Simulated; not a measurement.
Method: DFT PBE, scalar-relativistic, plane waves, PAW. All cells share a 420 eV cutoff and Γ-centred k meshes spaced at most about 0.3 Å⁻¹ (about 0.25 or finer for metals, 2π included). No spin polarisation in the final relaxations.

All energies are static (0 K, no zero-point motion). All come from trial cells, and lower structures may exist.

**Question.** Which of these relaxed structures of ScAl2 is the lowest in energy?
A. Space group Cmcm (No. 63), orthorhombic, a = 4.118 Å, b = 13.347 Å, c = 4.057 Å. Sc has 10 Al at 2.89–3.12 Å and 2 Sc at 3.09 Å; Al on its first site is surrounded by 8 Al at 2.89–3.03 Å and 4 Sc at 2.95–3.01 Å; around Al on its second site lie 4 Sc at 2.89 Å, 6 Al at 2.93–3.10 Å and 2 Sc at 3.12 Å.
B. Space group Cmcm (No. 63), orthorhombic, a = 10.329 Å, b = 4.781 Å, c = 4.556 Å. Around Sc lie 6 Al at 2.87–2.99 Å, 2 Sc at 3.16 Å, 4 Al at 3.23–3.28 Å and 2 Sc at 3.45 Å; around Al lie 6 Al at 2.75–2.86 Å, 3 Sc at 2.87–2.99 Å and 2 Sc at 3.23–3.28 Å.

**Answer.** A. It has Sc and Al ordered on fcc sites, space group Cmcm (No. 63); the next, B, with space group Cmcm (No. 63), lies 64 meV/atom higher. Counting all near atoms (those within 1.25 times the shortest distance at each site), the lowest has Sc 12, Al 12 and the next has Sc 14, Al 11.

Cells relaxed within their symmetry can be saddle points. Some candidate types were left out of the draw beforehand, so a known form may be missing.

Timing: of two of the runs behind this (PBE cell relaxation; inputs of 6 atoms), the shorter took 4.9 min of wall time and the longer 6.6 min, on one thread of Intel Xeon at 2.5 GHz (Skylake/Cascade Lake). Launch command: `dft run input.yaml --threads 1 --pin off --max-ram 2560MiB --backend cpu --events-out ev --progress --plain --runs-dir out`. The hosts were shared, so the times are rough. The program was a development build.
